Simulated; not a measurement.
# PtSeTe: the cell at several levels of theory

The task here is to estimate one member of a computed series from the others.

The runs shown are made with an electronic-structure code. PAW datasets, plane waves, zero pressure. Note: simulated data, non-magnetic, for a generated structure that need not be the stable one.

## The structure to begin with

The sheet's in-plane cell has a = 3.996 Å, b = 3.996 Å (γ = 120.0°), and its outermost atoms lie 3.25 Å apart along the normal. Around Pt lie 3 Te at 2.82 Å and 3 Se at 2.82 Å; around Se lie 3 Pt at 2.82 Å; around Te lie 3 Pt at 2.82 Å.

Structure file:

```
Pt Se Te
1.0
     3.99564    0.00000    0.00000
    -1.99782    3.46033    0.00000
     0.00000    0.00000   18.00000
Pt Se Te
1 1 1
Cartesian
  0.0000 0.0000 9.0000
  0.0000 2.3069 10.6236
  1.9978 1.1534 7.3764
```
The sheet repeats along a and b alone.

The first run:

input.yaml

```yaml
crystal:
  lattice:
    - [3.99564215, 0.0, 0.0]
    - [-1.997821075, 3.4603276063, 0.0]
    - [0.0, 0.0, 18.0]
  atoms:
    - { symbol: Pt, position: [0.0, 0.0, 0.5] }
    - { symbol: Se, position: [0.3333333333, 0.6666666667, 0.590198964] }
    - { symbol: Te, position: [0.6666666667, 0.3333333333, 0.409801036] }
  periodic: [true, true, false]
kpoints:
  mp_grid: { grid: [6, 6, 1] }
hamiltonian:
  xc: pbe
scf:
  occupations: { method: fermi_dirac, width: 0.02 }
relax:
  f_tol: 0.005
  cell: {}
```

Among the steps run: Relaxation with PBE; r2SCAN: cell and atoms; PBEsol: cell and atoms; Relaxing with LDA; Relaxing with HSE06.

One table of the session follows, with a row left open; its other results are not shown here.

```
 level  a (Å)  area (Å²/atom)
   PBE  3.897           4.384
r2SCAN  3.850           4.279
PBEsol      ?               ?
   LDA  3.811           4.193
 HSE06  3.839           4.255
```

Estimate the missing values for PBEsol.

**Answer.** a (Å): 3.841; area (Å²/atom): 4.258. In the column «a (Å)» it lies between HSE06 (3.839) and r2SCAN (3.850).

What this shows: From the start to the first minimum the area moved by -4.9 %. LDA gives the smallest cell and PBE the largest; they differ by 4.6 % in area, a mean of 2.3 % in length. The meshes differ: PBE 6×6×1, r2SCAN 12×12×1, PBEsol 12×12×1, LDA 12×12×1, HSE06 6×6×1.

To keep in mind: Warnings in the runs' records: band table not solved further, slab cell height set.

Wall times with 3 atoms in the input: PBE relaxation, 6.2 s; LDA relaxation, 7.3 s; PBEsol relaxation, 9.3 s; r2SCAN relaxation, 13 s; HSE06 relaxation, 2 min. They ran on one NVIDIA H100 GPU, with 2 threads of AMD EPYC 7R13 (Zen 3). This isn't a like-for-like benchmark. The hosts were shared, and the program was a development build.
